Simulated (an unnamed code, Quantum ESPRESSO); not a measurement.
# honeycomb SnTe, 2 layers, AA stacking in an electric field, part 2 of 6

How does honeycomb SnTe, 2 layers, AA stacking respond to a gate-like field without added charge?

Quantum ESPRESSO 7.5; plane-wave DFT, vdW-DF-cx, GBRV ultrasoft pseudopotentials made under PBE; geometry and cross-check by the unnamed code with PAW datasets.

So far: The starting structure; Relaxation with the unnamed code.

### Step 3. Self-consistent run: no field

The zero-field run is the reference. tefield and dipfield are on already, so that all runs share k-points and boundary.

Level of this step: plane-wave DFT, vdW-DF-cx, GBRV ultrasoft pseudopotentials made under PBE (Quantum ESPRESSO 7.5). input_dft overrides the functional of the files.

f0.in reads:

```
&control
  prefix = 'f0'
  outdir = './out'
  pseudo_dir = './pseudo'
  calculation = 'scf'
  tprnfor = .true.
  tefield = .true.
  dipfield = .true.
/
&system
  ibrav = 0
  nat = 4
  ntyp = 2
  ecutwfc = 40
  ecutrho = 200
  input_dft = 'vdw-df-cx'
  occupations = 'smearing'
  smearing = 'fd'
  degauss = 0.004
  edir = 3
  emaxpos = 0.97
  eopreg = 0.04
  eamp = 0.0
/
&electrons
  conv_thr = 1e-09
  mixing_beta = 0.4
  electron_maxstep = 120
  mixing_mode = 'plain'
/
ATOMIC_SPECIES
  Te  127.6000  te_pbe_v1.uspp.F.UPF
  Sn  118.7100  sn_pbe_v1.4.uspp.F.UPF
CELL_PARAMETERS angstrom
  4.15414484861047 -0.00000000000000 0.00000000000000
  -2.07707242430523 3.59759496989693 -0.00000000000000
  0.00000000000000 -0.00000000000000 23.68000000000000
ATOMIC_POSITIONS crystal
  Te  0.666666666667 0.333333333333 0.363209896189
  Sn  0.333333333333 0.666666666667 0.434805347444
  Te  0.666666666667 0.333333333333 0.565000387581
  Sn  0.333333333333 0.666666666667 0.636984368787
K_POINTS automatic
  6 6 1 0 0 0
```

Command:

```bash
$ OMP_NUM_THREADS=1 mpirun -n 4 pw.x -nk 2 -in f0.in > f0.out
```

The program printed:

```text
Program PWSCF v.7.5 starts
[citation notice left out]

     Parallel version (MPI & OpenMP), running on       4 processor cores
     Number of MPI processes:                 4
     Threads/MPI process:                     1

     MPI processes distributed on     1 nodes
[...]
Current dimensions of program PWSCF are:
     Max number of different atomic species (ntypx) = 10
     Max number of k-points (npk) =  40000
     Max angular momentum in pseudopotentials (lmaxx) =  4
     Presently no symmetry can be used with electric field

     IMPORTANT: XC functional enforced from input :
     Exchange-correlation= VDW-DF-CX
                           (   1   4  27   0   1   0   0)
     Any further DFT definition will be discarded
     Please, verify this is what you really want

     K-points division:     npool     =       2
     R & G space division:  proc/nbgrp/npool/nimage =       2
     Subspace diagonalization in iterative solution of the eigenvalue problem:
     a serial algorithm will be used

     Parallelization info
     --------------------
     sticks:   dense  smooth     PW     G-vecs:    dense   smooth      PW
     Min         423     336    105                57113    40808    7259
     Max         424     337    106                57142    40829    7272
     Sum         847     673    211               114255    81637   14531

     Using Slab Decomposition

     bravais-lattice index     =            0
     lattice parameter (alat)  =       7.8502  a.u.
     unit-cell volume          =    2388.2083 (a.u.)^3
     number of atoms/cell      =            4
     number of atomic types    =            2
     number of electrons       =        40.00
     number of Kohn-Sham states=           24
     kinetic-energy cutoff     =      40.0000  Ry
     charge density cutoff     =     200.0000  Ry
     scf convergence threshold =      1.0E-09
     mixing beta               =       0.4000
     number of iterations used =            8  plain     mixing
     Exchange-correlation= VDW-DF-CX
                           (   1   4  27   0   1   0   0)

     celldm(1)=   7.850196  celldm(2)=   0.000000  celldm(3)=   0.000000
     celldm(4)=   0.000000  celldm(5)=   0.000000  celldm(6)=   0.000000

     crystal axes: (cart. coord. in units of alat)
               a(1) = (   1.000000  -0.000000   0.000000 )
               a(2) = (  -0.500000   0.866025  -0.000000 )
               a(3) = (   0.000000  -0.000000   5.700331 )

     reciprocal axes: (cart. coord. in units 2 pi/alat)
               b(1) = (  1.000000  0.577350  0.000000 )
               b(2) = (  0.000000  1.154701  0.000000 )
               b(3) = (  0.000000  0.000000  0.175428 )

     PseudoPot. # 1 for Te read from file:
     ./pseudo/te_pbe_v1.uspp.F.UPF
     Pseudo is Ultrasoft + core correction, Zval =  6.0
     Generated by new atomic code, or converted to UPF format
     Using radial grid of  891 points,  5 beta functions with:
                l(1) =   0
                l(2) =   0
                l(3) =   1
                l(4) =   1
                l(5) =   2
     Q(r) pseudized with  6 coefficients,  rinner =    1.800   1.800   1.800
                                                       1.800   1.800

     PseudoPot. # 2 for Sn read from file:
     ./pseudo/sn_pbe_v1.4.uspp.F.UPF
     Pseudo is Ultrasoft + core correction, Zval = 14.0
     Generated by new atomic code, or converted to UPF format
     Using radial grid of  891 points,  6 beta functions with:
                l(1) =   0
                l(2) =   0
                l(3) =   1
                l(4) =   1
                l(5) =   2
                l(6) =   2
     Q(r) pseudized with  8 coefficients,  rinner =    1.350   1.350   1.350
                                                       1.350   1.350

     atomic species   valence    mass     pseudopotential
     Te                6.00   127.60000     Te( 1.00)
     Sn               14.00   118.71000     Sn( 1.00)

     No symmetry found

   Cartesian axes

     site n.     atom                  positions (alat units)
         1        Te     tau(   1) = (   0.5000000   0.2886751   2.0704166  )
         2        Sn     tau(   2) = (  -0.0000000   0.5773503   2.4785343  )
         3        Te     tau(   3) = (   0.5000000   0.2886751   3.2206891  )
         4        Sn     tau(   4) = (  -0.0000000   0.5773503   3.6310216  )

     number of k points=    20  Fermi-Dirac smearing, width (Ry)=  0.0040
                       cart. coord. in units 2pi/alat
        k(    1) = (   0.0000000   0.0000000   0.0000000), wk =   0.0555556
        k(    2) = (   0.0000000   0.1924501   0.0000000), wk =   0.1111111
        k(    3) = (   0.0000000   0.3849002   0.0000000), wk =   0.1111111
        k(    4) = (   0.0000000  -0.5773503   0.0000000), wk =   0.0555556
        k(    5) = (   0.1666667   0.0962250   0.0000000), wk =   0.1111111
        k(    6) = (   0.1666667   0.2886751   0.0000000), wk =   0.1111111
        k(    7) = (   0.1666667   0.4811252   0.0000000), wk =   0.1111111
        k(    8) = (   0.1666667  -0.4811252   0.0000000), wk =   0.1111111
        k(    9) = (   0.1666667  -0.2886751   0.0000000), wk =   0.1111111
        k(   10) = (   0.1666667  -0.0962250   0.0000000), wk =   0.1111111
[...]
k(   20) = (  -0.5000000  -0.8660254   0.0000000), wk =   0.0555556

     Dense  grid:   114255 G-vectors     FFT dimensions: (  36,  36, 216)

     Smooth grid:    81637 G-vectors     FFT dimensions: (  32,  32, 192)

     Initial potential from superposition of free atoms

     starting charge      37.9995, renormalised to      40.0000

     negative rho (up, down):  2.727E-04 0.000E+00

     %%%%%%%%%%%%%%%%%%%%%%%%%%%%%%%%%%%%%%%%%%%%%%%%%%%%%%%%%%%%%%%%%%%%%%%%
     %                                                                      %
     % You are using vdW-DF, which was implemented by the Thonhauser group. %
     % Please cite the following two papers that made this development      %
     % possible and the two reviews that describe the various versions:     %
     %                                                                      %
     %   T. Thonhauser et al., PRL 115, 136402 (2015).                      %
     %   T. Thonhauser et al., PRB 76, 125112 (2007).                       %
     %   K. Berland et al., Rep. Prog. Phys. 78, 066501 (2015).             %
[...]
Dipole                0.2469 Ry au,          0.6277 Debye
[...]
total energy              =    -371.05066381 Ry
     estimated scf accuracy    <       0.03571637 Ry

     iteration # 14     ecut=    40.00 Ry     beta= 0.40
[...]
negative rho (up, down):  2.325E-04 0.000E+00

[...]
Dipole                0.1817 Ry au,          0.4619 Debye
[...]
total energy              =    -371.05862624 Ry
     estimated scf accuracy    <       0.03050196 Ry

     iteration # 15     ecut=    40.00 Ry     beta= 0.40
[...]
negative rho (up, down):  9.589E-04 0.000E+00

[...]
Dipole                0.1648 Ry au,          0.4188 Debye
[...]
total energy              =    -371.05902119 Ry
     estimated scf accuracy    <       0.00410029 Ry

     iteration # 16     ecut=    40.00 Ry     beta= 0.40
[...]
negative rho (up, down):  6.552E-04 0.000E+00

[...]
Dipole                0.1703 Ry au,          0.4329 Debye
[...]
total energy              =    -371.05947477 Ry
     estimated scf accuracy    <       0.00013276 Ry

     iteration # 17     ecut=    40.00 Ry     beta= 0.40
[...]
negative rho (up, down):  1.393E-04 0.000E+00

[...]
Dipole                0.1699 Ry au,          0.4318 Debye
[...]
total energy              =    -371.05954704 Ry
     estimated scf accuracy    <       0.00002498 Ry

     iteration # 18     ecut=    40.00 Ry     beta= 0.40
[...]
negative rho (up, down):  6.556E-05 0.000E+00

[...]
Dipole                0.1734 Ry au,          0.4407 Debye
[...]
total energy              =    -371.05954753 Ry
     estimated scf accuracy    <       0.00002261 Ry

     iteration # 19     ecut=    40.00 Ry     beta= 0.40
[...]
negative rho (up, down):  6.168E-05 0.000E+00

[...]
Dipole                0.1737 Ry au,          0.4416 Debye
[...]
total energy              =    -371.05955086 Ry
     estimated scf accuracy    <       0.00000051 Ry

     iteration # 20     ecut=    40.00 Ry     beta= 0.40
[...]
negative rho (up, down):  5.152E-05 0.000E+00

[...]
Dipole                0.1736 Ry au,          0.4413 Debye
[...]
total energy              =    -371.05955174 Ry
     estimated scf accuracy    <       0.00000014 Ry

     iteration # 21     ecut=    40.00 Ry     beta= 0.40
[...]
negative rho (up, down):  5.254E-05 0.000E+00

[...]
Dipole                0.1736 Ry au,          0.4412 Debye
[...]
total energy              =    -371.05955173 Ry
     estimated scf accuracy    <          7.3E-09 Ry

     iteration # 22     ecut=    40.00 Ry     beta= 0.40
[...]
negative rho (up, down):  5.450E-05 0.000E+00

[...]
Dipole                0.1736 Ry au,          0.4412 Debye
[...]
total energy              =    -371.05955166 Ry
     estimated scf accuracy    <          2.2E-09 Ry

     iteration # 23     ecut=    40.00 Ry     beta= 0.40
[...]
negative rho (up, down):  5.463E-05 0.000E+00

[...]
Dipole                0.1734 Ry au,          0.4408 Debye
[...]
End of self-consistent calculation

          k = 0.0000 0.0000 0.0000 ( 10141 PWs)   bands (ev):

   -21.8957 -21.8957 -21.8410 -21.8410 -21.8281 -21.3101 -21.3101 -21.2610
   -21.2610 -21.2504 -12.5519 -11.8855  -7.2131  -6.1612  -2.0655  -1.3428
    -1.3428  -0.6876  -0.6876  -0.4877   0.8403   2.1385   2.3801   2.3802

          k = 0.0000 0.1925 0.0000 ( 10150 PWs)   bands (ev):

   -21.8972 -21.8910 -21.8442 -21.8416 -21.8254 -21.3117 -21.3054 -21.2642
   -21.2616 -21.2476 -12.3239 -11.6578  -7.1082  -6.2182  -2.8742  -2.2221
    -1.7392  -1.7014  -1.0793  -0.3853   1.0638   1.9184   2.4034   2.6177

          k = 0.0000 0.3849 0.0000 ( 10188 PWs)   bands (ev):

   -21.9006 -21.8815 -21.8502 -21.8426 -21.8196 -21.3154 -21.2960 -21.2702
   -21.2625 -21.2418 -11.7528 -11.0880  -7.2013  -6.6489  -4.0591  -3.1575
    -2.3300  -1.8532  -1.6649  -1.2010   0.4112   1.5470   2.0545   2.5767

          k = 0.0000-0.5774 0.0000 ( 10226 PWs)   bands (ev):

   -21.9025 -21.8768 -21.8530 -21.8431 -21.8167 -21.3175 -21.2914 -21.2730
   -21.2629 -21.2388 -11.3623 -10.6984  -7.6221  -7.0363  -4.0833  -3.0995
    -2.5758  -2.5687  -1.9020  -1.5848   0.5863   1.2025   1.8349   2.4624

          k = 0.1667 0.0962 0.0000 ( 10150 PWs)   bands (ev):

   -21.8972 -21.8910 -21.8442 -21.8416 -21.8254 -21.3117 -21.3054 -21.2642
   -21.2616 -21.2476 -12.3239 -11.6578  -7.1082  -6.2182  -2.8742  -2.2221
    -1.7392  -1.7014  -1.0793  -0.3853   1.0638   1.9184   2.4034   2.6177

          k = 0.1667 0.2887 0.0000 ( 10214 PWs)   bands (ev):

   -21.8981 -21.8854 -21.8481 -21.8429 -21.8212 -21.3128 -21.2999 -21.2681
   -21.2629 -21.2434 -11.9177 -11.2524  -7.0851  -6.4717  -3.6989  -2.8636
    -2.7637  -2.1220  -1.5879  -0.8191   1.2328   1.7245   2.2620   2.6895

[...]
the Fermi energy is    -0.0291 ev

!    total energy              =    -371.05955164 Ry
     estimated scf accuracy    <          4.6E-10 Ry
     smearing contrib. (-TS)   =      -0.00002910 Ry
     internal energy E=F+TS    =    -371.05952254 Ry

     The total energy is F=E-TS. E is the sum of the following terms:
     one-electron contribution =   -1260.55507107 Ry
     hartree contribution      =     642.35253105 Ry
     xc contribution           =    -114.19155528 Ry
     ewald contribution        =     361.33441447 Ry
     electric field correction =       0.00015829 Ry

     convergence has been achieved in  23 iterations

     negative rho (up, down):  5.463E-05 0.000E+00

     Forces acting on atoms (cartesian axes, Ry/au):

     atom    1 type  1   force =     0.00000032   -0.00000025    0.00470712
     atom    2 type  2   force =    -0.00000081   -0.00000052   -0.00345210
     atom    3 type  1   force =     0.00000021   -0.00000038    0.00132275
     atom    4 type  2   force =     0.00000029    0.00000115   -0.00257777

     Total force =     0.006517     Total SCF correction =     0.000107

[...]
=------------------------------------------------------------------------------=
   JOB DONE.
=------------------------------------------------------------------------------=
[...]
[key lines of the parts left out:]
Dipole field          0.0009 Ry au,
```

Hardware: 4 MPI ranks of Arm Neoverse V2, shared host.

This step gave:

* free energy: -5048.5224 eV
* energy at zero smearing: -5048.5222 eV
* Fermi energy: -0.0291 eV
* dipole along the normal: 0.09177 e·Å
* valence top, on the run's zero: -0.3853 eV
* conduction bottom, on the run's zero: 0.2786 eV
* gap by band count: 0.6638 eV

The run needed 23 iterations to bring the estimated error under 1e-09 Ry; the largest force on any atom, held or free, is 0.12 eV/Å.

### Step 4. Potential by pp.x

plot_num = 11 writes the bare and Hartree potential. It leaves out exchange and correlation, which fade slowly, so it flattens close to the surface.

f0.pot.in reads:

```
&inputpp
  prefix = 'f0'
  outdir = './out'
  filplot = 'f0.pot.dat'
  plot_num = 11
/
```

Command:

```bash
$ OMP_NUM_THREADS=1 mpirun -n 4 pp.x -in f0.pot.in > f0.pot.out
```

Read from the output:

* slope of the potential above: 2.57e-4 eV/Å
* upper vacuum line continued to the top atoms, over the valence top: 4.187 eV
* slope of the potential below: -8.23e-5 eV/Å
* lower vacuum line continued to the bottom atoms, over the valence top: 5.299 eV
* vacuum level at the upper face over the valence top of the mesh: 4.188 eV
* vacuum level at the lower face over the valence top of the mesh: 5.299 eV

The vacuum is flat to 0.3 meV/Å, so its level is well defined. Inside the slab the curve depends on the local part of the pseudopotentials; only the vacuum level has a meaning of its own.

[end of part 2 of 6]

[Logs are printed without paths, hosts, clocks, repeated set-up lines and the standing remarks that a program may print on its own settings, such as how far it seeks lower states.]

[Hosts, paths, dates, database ids (printed as entryN), source tags and the programs' standing remarks are cut or masked in the printed files.]

[Maps of the electrostatic potential energy from the unnamed code leave out the sawtooth potential of an applied field or a dipole correction, so their vacuum need not be flat; planar profiles and work functions include it.]
